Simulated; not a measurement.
Below is a relaxed structure of Be₂CdS₃. The cell was found from a structure generator's guess, not taken from experiment.

Computed with DFT PBE, scalar-relativistic, plane waves, PAW. Cutoff 420 eV, Γ-centred mesh, Gaussian smearing, no spin polarisation.

```
Be Cd S
1.0
    -3.14478    3.14478    3.71506
     3.14478   -3.14478    3.71506
     3.14478    3.14478   -3.71506
Be Cd S
2 1 3
Direct
  0.75000 0.25000 0.50000
  0.25000 0.75000 0.50000
  0.00000 0.00000 0.00000
  0.50000 0.00000 0.50000
  0.00000 0.50000 0.50000
  0.50000 0.50000 0.00000
```

Formation energies are uncorrected and refer to the elements' standard structures at the same level.

(1) What space group does it have?

(2) How far does it lie from the elements in energy?

(3) Is it a metal?

Answers

(1) I4/mmm (No. 139). Conventional cell: a = 6.290 Å, c = 7.430 Å. Around Be lie 2 S at 1.86 Å, 4 Cd at 3.65 Å and 4 S at 3.65 Å; Cd is surrounded by 4 S at 3.14 Å, 8 Be at 3.65 Å and 2 S at 3.72 Å; S on a site of symmetry mmm has 2 Be at 1.86 Å, 2 Cd at 3.14 Å and 2 S at 3.14 Å; around S on a site of symmetry 4/mmm lie 4 S at 3.14 Å, 8 Be at 3.65 Å and 2 Cd at 3.72 Å (long contacts).

(2) +0.38 eV/atom. The separate elements lie lower, so it is unstable against them.

(3) Yes, bands cross the Fermi level on the 8×8×8 mesh.

The last run used an 8×8×8 mesh for its 6-atom cell and Gaussian smearing of 0.10 eV. The cell is a metal run without spin; a magnetic state may lie lower. The reference form of S is held partly by dispersion forces, which this level lacks. A structure relaxed within its symmetry needn't be a true minimum. Another cell of Be2CdS3 relaxed alike, in Cmc2_1, lies 1.22 eV/atom lower, so this cell isn't the stable form at this level.

Wall times, where recorded: PBE single point (6 atoms), 1.7 s; PBE cell relaxation (3 runs, 6 to 12 atoms), 19 to 97 s each. They ran on one thread of Intel Xeon Platinum 8488C (Sapphire Rapids). Launch command: `dft run input.yaml --threads 1 --pin off --max-ram 2560MiB --backend cpu --events-out ev --progress --plain --runs-dir out`. This isn't a like-for-like benchmark. The hosts were shared, so the times are rough. The program was a development build.
